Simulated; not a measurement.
# Quadrupolar parameters in Na₂CaMgP₂O₈

The cell is an entry of the Crystallography Open Database (COD) whose atoms were relaxed with PBE, the cell held.

```
Na Ca Mg P O
1.0
     5.30900    0.00000    0.00000
    -2.65450    4.59773    0.00000
     0.00000    0.00000    7.23700
Na Ca Mg P O
2 1 1 2 8
Direct
  0.33333 0.66667 0.69613
  0.66667 0.33333 0.30387
  0.00000 0.00000 0.50000
  0.00000 0.00000 0.00000
  0.33333 0.66667 0.19416
  0.66667 0.33333 0.80584
  0.33333 0.66667 0.98520
  0.66667 0.33333 0.01480
  0.17376 0.82624 0.27032
  0.17376 0.34753 0.27032
  0.65247 0.82624 0.27032
  0.82624 0.17376 0.72968
  0.34753 0.17376 0.72968
  0.82624 0.65247 0.72968
```

Atom numbers follow the list; atoms alike are taken as one site, whose name carries the number of the first.

The numbers come from a DFT calculation (r2SCAN, plane waves and PAW, scalar-relativistic, 500 eV cutoff, Γ-centred 5×5×3 k-points, Fermi–Dirac smearing 0.02 eV).

C_Q = eQV_zz/h, which is 24.18 MHz for Q = 1 b and V_zz = 10²¹ V/m²; η = (V_xx − V_yy)/V_zz. Directions are in the Cartesian axes of the cell vectors above, for the atom listed; none is given where the gradient is under 0.02 or η is above 0.95.

(1) Which values are expected at the nuclei?

Answers

(1) 

```json
{"site": "Na", "first atom": "1", "first shell": "1 O at 2.09 Å; also 6 O at 2.67 Å", "V_zz (10²¹ V/m²)": "-0.67", "η": "0.00", "direction of V_zz (x, y, z)": "0.00 0.00 1.00"}
{"site": "Ca", "first atom": "3", "first shell": "6 O at 2.31 Å", "V_zz (10²¹ V/m²)": "-5.21", "η": "0.00", "direction of V_zz (x, y, z)": "0.00 0.00 1.00"}
{"site": "Mg", "first atom": "4", "first shell": "6 O at 2.53 Å", "V_zz (10²¹ V/m²)": "-1.15", "η": "0.00", "direction of V_zz (x, y, z)": "0.00 0.00 1.00"}
{"site": "P", "first atom": "5", "first shell": "4 O at 1.51–1.57 Å", "V_zz (10²¹ V/m²)": "-2.42", "η": "0.00", "direction of V_zz (x, y, z)": "0.00 0.00 1.00"}
{"site": "O7", "first atom": "7", "first shell": "1 P at 1.51 Å, 1 Na at 2.09 Å, angle 180°; also 3 Mg at 3.07 Å", "V_zz (10²¹ V/m²)": "7.84", "η": "0.00", "direction of V_zz (x, y, z)": "0.00 0.00 1.00"}
{"site": "O9", "first atom": "9", "first shell": "1 P at 1.57 Å; also 1 Ca at 2.31 Å, 1 Mg at 2.53 Å, 2 Na at 2.67 Å", "V_zz (10²¹ V/m²)": "7.70", "η": "0.38", "direction of V_zz (x, y, z)": "0.82 -0.47 -0.33"}
```

An axis of threefold or higher order runs through Na, Ca, Mg, P and O7, so V_zz lies along it and η is zero. At O9 V_zz points along its bond to P (within 2°).

At this cell the r2SCAN pressure is -4 GPa (principal stresses up to 9 GPa in size), so with r2SCAN the cell would shrink if it were relaxed. The entry's cell may itself be off. The largest force is 0.6 eV/Å, so the atoms aren't at the calculated equilibrium and relaxing them would move these values. The database positions were far from equilibrium, so the relaxed structure may not be the compound's real one.

Cost: the run behind this (14 atoms in its input) needed 31 s on one thread of Arm Neoverse V1. Command: `dft run input.yaml --threads 1 --pin off --max-ram 2560MiB --backend cpu --events-out ev --progress --plain --runs-dir out`. The host was shared, so the time is rough. The program was a development build.
